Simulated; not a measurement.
## Te4Mo3 under strain — field gradients at the nuclei

The cell is a diffraction structure from the COD, relaxed with PBE at fixed cell and then changed (z stretched by 1 %, ions relaxed).

```
Te Mo
1.0
     5.08950    2.93842    3.93024
    -5.08950    2.93842    3.93024
     0.00000   -5.87685    3.93024
Te Mo
8 6
Direct
  0.28983 0.28983 0.28983
  0.71017 0.71017 0.71017
  0.87788 0.61763 0.24767
  0.24767 0.87788 0.61763
  0.61763 0.24767 0.87788
  0.12212 0.38237 0.75233
  0.75233 0.12212 0.38237
  0.38237 0.75233 0.12212
  0.95464 0.25781 0.08020
  0.08020 0.95464 0.25781
  0.25781 0.08020 0.95464
  0.04536 0.74219 0.91980
  0.91980 0.04536 0.74219
  0.74219 0.91980 0.04536
```

Sites (sets of like atoms) are named by element and the number of their first atom in this list.

The numbers come from a DFT calculation (PBE, plane waves and PAW, scalar-relativistic, 420 eV cutoff, Γ-centred 5×5×5 k-points, Fermi–Dirac smearing 0.05 eV).

Conventions: |V_zz| ≥ |V_yy| ≥ |V_xx|, η = (V_xx − V_yy)/V_zz, C_Q = eQV_zz/h. Directions are in the Cartesian axes of the cell vectors above, for the atom listed; none is given where the gradient is under 0.02 or η is above 0.95.

```json
{"site": "Te1", "first atom": "1", "first shell": "3 Mo at 2.75 Å", "V_zz (10²¹ V/m²)": "-8.95", "η": "0.00", "direction of V_zz (x, y, z)": "0.00 0.00 1.00"}
{"site": "Te3", "first atom": "3", "first shell": "4 Mo at 2.73–2.85 Å", "V_zz (10²¹ V/m²)": "11.73", "η": "0.85", "direction of V_zz (x, y, z)": "0.79 -0.58 -0.18"}
{"site": "Mo", "first atom": "9", "first shell": "4 Mo at 2.69–2.77 Å, 5 Te at 2.73–2.85 Å", "V_zz (10²¹ V/m²)": "3.35", "η": "0.34", "direction of V_zz (x, y, z)": "0.00 0.99 0.12"}
```

An axis of threefold or higher order runs through Te1, so V_zz lies along it and η is zero.

The run finds no gap above 0.1 eV (a metal, or nearly one), so the gradients can move by 10 % or more with the k-mesh. Without spin–orbit coupling the gradients at and beside Te can be off by some per cent, at some sites by more.

The run behind this (14 atoms in its input) needed 20 s of wall time on 4 threads of Intel Xeon 6975P-C (Granite Rapids), with a peak memory of 1.8 GiB. The command was `dft run input.yaml --threads 4 --pin off --max-ram 8192MiB --backend cpu --events-out ev --progress --plain --runs-dir out`. The host was shared with other jobs. The program was a development build.
